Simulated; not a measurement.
Level of theory: DFT PBE, scalar-relativistic, plane waves, PAW. Settings: cutoff 420 eV, Γ-centred meshes spaced at most about 0.3 Å⁻¹, and about 0.25 Å⁻¹ or finer for metals (2π included), Gaussian smearing. Spin is collinear in cells that carry moments; the others ran without spin or lost their moments.

Each guess is relaxed in cell and atoms at zero pressure, on a coarse mesh first where it starts far from rest and then on a converged one. The steps can't lower the symmetry of the start, but it can rise. Energies are static (0 K, no zero-point motion).

Two unrelaxed guesses for ZrPdSe₃:

A.

Space group P4mm (No. 99). a = 4.424 Å, b = 4.424 Å, c = 5.605 Å, α = 90.00°, β = 90.00°, γ = 90.00°
```tsv
atom	site	symmetry	x	y	z
Zr	1a	4mm	0.0000	0.0000	0.0000
Pd	1b	4mm	0.5000	0.5000	0.6650
Se	2c	2mm.	0.0000	0.5000	0.5000
Se	1b	4mm	0.5000	0.5000	0.1076
```

B.

Space group Pm-3m (No. 221). a = 4.838 Å, b = 4.838 Å, c = 4.838 Å, α = 90.00°, β = 90.00°, γ = 90.00°
| atom | site | symmetry | x | y | z |
| --- | --- | --- | --- | --- | --- |
| Zr | 1b | m-3m | 0.5000 | 0.5000 | 0.5000 |
| Pd | 1a | m-3m | 0.0000 | 0.0000 | 0.0000 |
| Se | 3c | 4/mm.m | 0.5000 | 0.5000 | 0.0000 |

Task: Which guess leads to the lower structure, and by how much?

Result: A ends lower, by 0.44 eV/atom. A: P4mm at 21.9 Å³/atom → P4mm at 23.4 Å³/atom; B: Pm-3m at 22.6 Å³/atom → Pm-3m (cubic perovskite type) at 27.8 Å³/atom. Counting Se atoms around Pd and Zr (those within 1.25 times the shortest such distance or 1.15 times the sum of covalent radii; a plus sign parts nearer from farther groups; the shortest distance is added where it is long for a bond), the end of A has Zr 4+4, Pd 5 and the end of B has Zr 6, Pd 12 from 3.7 Å. End of A. Conventional cell: a = 4.085 Å, c = 7.001 Å. Zr has 4 Se at 2.77 Å and 4 Se at 3.07 Å; Pd has 5 Se at 2.51–2.58 Å; Se on a site of symmetry 2mm is surrounded by 2 Pd at 2.58 Å, 2 Zr at 2.77 Å and 4 Se at 2.89 Å; 1 more site not described. End of B. Conventional cell: a = 5.179 Å. Zr is surrounded by 6 Se at 2.59 Å; Pd has 12 Se at 3.66 Å (long contacts); around Se lie 2 Zr at 2.59 Å, 4 Pd at 3.66 Å and 8 Se at 3.66 Å.

Ends held by symmetry can be saddle points. The magnetic state reached may not be the lowest. Some candidate types were left out of the draw beforehand, so a known form may be missing.
